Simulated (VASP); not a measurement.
## VASP 6.6.1 run: AlAs

INCAR

```
GGA = PE
PREC = Medium
LREAL = Auto
ISMEAR = -1
LWAVE = .FALSE.
SIGMA = 0.02
NELM = 120
ISIF = 2
NSW = 0
LCHARG = .FALSE.
ENCUT = 520
NBANDS = 11
IBRION = -1
LASPH = .TRUE.
EDIFF = 1E-7
```

KPOINTS

```
KPOINTS created by Atomic Simulation Environment
0
Monkhorst-Pack
8 8 8
0 0 0
```

POSCAR

```
Al As
 1.0000000000000000
     0.0000000000000000    2.8389246376999999    2.8105353913000002
     2.8389246376999999    0.0000000000000000    2.8105353913000002
     2.8389246376999999    2.8389246376999999    0.0000000000000000
 Al  As
   1   1
Cartesian
  0.0000000000000000  0.0000000000000000  0.0000000000000000
  1.4194623188499997  1.4194623188499997  1.4052676956500001
```

The recommended PBE PAW datasets give the neutral cell 8 valence electrons.

Command

```
mpirun -np 1 vasp_std
```

**Question.** How does this run end, and what does it give?

**Answer.** It converged. Results: gap between bands v and c on the k mesh 1.58 eV; least direct gap on the k mesh 2.45 eV; pressure 3.1 GPa. Band v is the last that the valence electrons fill when counted band by band, and c is the next.

OSZICAR

```
N       E                     dE             d eps       ncg     rms          rms(c)
DAV:   1     0.137997594524E+02    0.13800E+02   -0.29188E+03  3168   0.542E+02
DAV:   2    -0.860798661832E+01   -0.22408E+02   -0.21302E+02  4021   0.873E+01
DAV:   3    -0.958692658333E+01   -0.97894E+00   -0.97688E+00  3986   0.181E+01
DAV:   4    -0.959485643940E+01   -0.79299E-02   -0.79293E-02  3704   0.191E+00
DAV:   5    -0.959500724423E+01   -0.15080E-03   -0.15080E-03  3946   0.259E-01    0.323E+00
DAV:   6    -0.940512327214E+01    0.18988E+00   -0.33312E-01  3483   0.209E+00    0.187E+00
DAV:   7    -0.937160191297E+01    0.33521E-01   -0.16825E-01  3678   0.161E+00    0.681E-01
DAV:   8    -0.937215446154E+01   -0.55255E-03   -0.11124E-02  3515   0.494E-01    0.108E-01
DAV:   9    -0.937226870909E+01   -0.11425E-03   -0.40538E-04  3861   0.116E-01    0.604E-02
DAV:  10    -0.937239750307E+01   -0.12879E-03   -0.17265E-04  3443   0.704E-02    0.688E-03
DAV:  11    -0.937240110619E+01   -0.36031E-05   -0.19417E-05  3978   0.190E-02    0.596E-03
DAV:  12    -0.937240098082E+01    0.12536E-06   -0.19771E-06  3591   0.677E-03    0.167E-03
DAV:  13    -0.937240117103E+01   -0.19021E-06   -0.18188E-07  3823   0.223E-03    0.152E-03
DAV:  14    -0.937240116368E+01    0.73542E-08   -0.33650E-08  1922   0.792E-04
   1 F= -.93724012E+01 E0= -.93724012E+01  d E =-.768065E-11
```

These settings aren't sound, so the numbers aren't properties of the crystal. The shifted mesh misses Γ, so a band edge there is missed.

On sound settings PBE gives a gap of 1.37 eV on its mesh and a pressure of 2.8 GPa for the intended cell.

Cost: the VASP run behind this (2 atoms in its input) took 25 s on one MPI rank of Intel Xeon Platinum 8488C. The host was shared with other jobs.
